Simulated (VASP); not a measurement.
Input of a VASP 6.6.1 run:

POSCAR

```
MnS2
1.0
    0.0000000000      2.8521457500      2.8521457500
    2.8521457500      0.0000000000      2.8521457500
    2.8521457500      2.8521457500      0.0000000000
Mn S
1 2
Direct
    0.0000000000      0.0000000000      0.0000000000
    0.2500000000      0.2500000000      0.2500000000
    0.7500000000      0.7500000000      0.7500000000
```

File INCAR.step1:

```
SYSTEM = MnS2
ALGO = Fast ; EDIFF = 1E-6
ENCUT = 900 ; GGA = PE
ISIF = 2 ; ISMEAR = -1
ISPIN = 2 ; LASPH = .TRUE.
LCHARG = .TRUE. ; LMAXMIX = 4
LORBIT = 11 ; LREAL = .FALSE.
LWAVE = .FALSE. ; MAGMOM = 4 0 0
NBANDS = 20 ; NELM = 150
PREC = Accurate ; SIGMA = 0.05
```

File KPOINTS.step1:

```
k-points
0
G
  6 6 6
  0 0 0
```

INCAR.step2

```
SYSTEM = MnS2
ALGO = Fast ; EDIFF = 1E-6
ENCUT = 900 ; GGA = PE
ICHARG = 11 ; ISIF = 2
ISMEAR = 0 ; ISPIN = 2
LASPH = .TRUE. ; LCHARG = .FALSE.
LMAXMIX = 4 ; LORBIT = 11
LREAL = .FALSE. ; LWAVE = .FALSE.
MAGMOM = 4 0 0 ; NBANDS = 20
NELM = 150 ; PREC = Accurate
SIGMA = 0.05
```

Contents of KPOINTS.step2:

```
path GXWKGLUWLK,UX
10
line-mode
reciprocal
 0.0000000000  0.0000000000  0.0000000000  G
 0.5000000000  0.0000000000  0.5000000000  X

 0.5000000000  0.0000000000  0.5000000000  X
 0.5000000000  0.2500000000  0.7500000000  W

 0.5000000000  0.2500000000  0.7500000000  W
 0.3750000000  0.3750000000  0.7500000000  K

 0.3750000000  0.3750000000  0.7500000000  K
 0.0000000000  0.0000000000  0.0000000000  G

 0.0000000000  0.0000000000  0.0000000000  G
 0.5000000000  0.5000000000  0.5000000000  L

 0.5000000000  0.5000000000  0.5000000000  L
 0.6250000000  0.2500000000  0.6250000000  U

 0.6250000000  0.2500000000  0.6250000000  U
 0.5000000000  0.2500000000  0.7500000000  W

 0.5000000000  0.2500000000  0.7500000000  W
 0.5000000000  0.5000000000  0.5000000000  L

 0.5000000000  0.5000000000  0.5000000000  L
 0.3750000000  0.3750000000  0.7500000000  K

 0.6250000000  0.2500000000  0.6250000000  U
 0.5000000000  0.0000000000  0.5000000000  X
```

Potentials or basis: VASP PAW PBE potentials, release 54 (Mn, S).

The run is started by

```console
$ cat potpaw_PBE.54/Mn/POTCAR potpaw_PBE.54/S/POTCAR > POTCAR
$ cp INCAR.step1 INCAR
$ cp KPOINTS.step1 KPOINTS
$ mpirun -np 1 vasp_std > vasp.out
$ cp INCAR.step2 INCAR
$ cp KPOINTS.step2 KPOINTS
$ mpirun -np 1 vasp_std > vasp.out
```

Q: Estimate the band gap along the path.

A: None (metal or under the smearing width).

Q: Predict the net moment.

A: 2.16 μB per cell.

Caveat: a cell with one magnetic atom can't hold antiferromagnetic order, which such compounds often take; semilocal functionals often make such compounds metallic where correlation or magnetic order opens a gap, which also shifts bond lengths.

Time and hardware: the PBE band structure behind this (3 atoms in its input) took 5 min of wall time on one MPI rank of AMD EPYC 7R13 (Zen 3). The host was shared with other jobs.
